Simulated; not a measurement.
**Static calculation, MnGa**

System: MnGa, 2 atoms in the cell.

Input (lattice in Å, positions in fractions of it)
```yaml
crystal:
  lattice:
    - [2.75, 0, 0]
    - [0, 2.75, 0]
    - [0, 0, 3.64]
  atoms:
    - { symbol: Mn, position: [0, 0, 0], spin: 3, spin_axis: [0, 0, 1] }
    - { symbol: Ga, position: [0.5, 0.5, 0.5] }
kpoints:
  mp_grid: { grid: [8, 8, 6] }
hamiltonian:
  xc: pbe
  pseudopotentials:
    kind: paw_fr
    paw:
      Ga: "pseudopotentials/pbe/paw/dft_paw_generated_soft_1/Ga.paw"
      Mn: "pseudopotentials/pbe/paw/dft_paw_generated_soft_1/Mn.paw"
scf:
  occupations: { method: fermi_dirac, width: 0.1 }
  convergence: { dr2_threshold: "1e-9 eV" }
  max_iter: 300
output:
  forces: true
  stress: true
magnetization:
  noncollinear: true
  spin_orbit: true
```

Theory: PBE with spin–orbit coupling, plane waves, PAW datasets (generated soft set 1).

Results

```
Plane-wave cutoff used : 420 eV
Pressure               : -2.94 GPa
Smearing term TS       : 16.4 meV/atom
Net spin moment        : 2.58 μB
Valence electrons      : 28
Irreducible k-points   : 60
Command                : dft run input.yaml --threads 1
Hardware               : 1 core of an Intel Xeon Platinum 8488C, shared host
Wall time              : about 39 s
```

Stress tensor in GPa, compression positive:
```
-3.84  0.00  0.00
 0.00 -3.84  0.00
 0.00  0.00 -1.14
```

The stress includes the program's correction for the finite plane-wave basis.

The k-mesh is modest, so these values aren't fully converged in k. One magnetic order was tried; another may lie lower.
